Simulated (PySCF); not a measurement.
The system is BH3, in a box.

```
CELL_PARAMETERS angstrom
11.00000 0.00000 0.00000
0.00000 11.00000 0.00000
0.00000 0.00000 11.00000
ATOMIC_POSITIONS crystal
B 0.48800 0.51994 0.50527
H 0.57603 0.55601 0.55744
H 0.46163 0.41479 0.50964
H 0.42634 0.58903 0.44874
```

Base run:

* Program: PySCF 2.14.0
* Functional: PBE
* Potentials or basis: 6-31g* (all-electron)
* k mesh: 1 × 1 × 1
* Occupations: fixed
* Spin: no spin polarisation

Its results: gap between the frontier levels 5.61 eV.

Problem. After a change of settings the same cell gave: gap between the frontier levels 5.74 eV. Which change was it?
A. functional from PBE to LDA
B. functional from PBE to B3PW91; dispersion from none to D3
C. functional from PBE to N12
D. functional from PBE to SOGGA11

Solution. D.

Caveats: this is a molecule in a periodic box at the Γ point, so its band gap is the HOMO-LUMO gap; the basis of atomic orbitals isn't converged, which shifts pressures, moduli and gaps.

Run times: 5 timed runs behind this (inputs of 4 atoms) took 2 to 3.8 s of wall time each (median 2.3 s), on 2 threads of Intel Xeon at 2.7 GHz. The hosts were shared with other jobs.
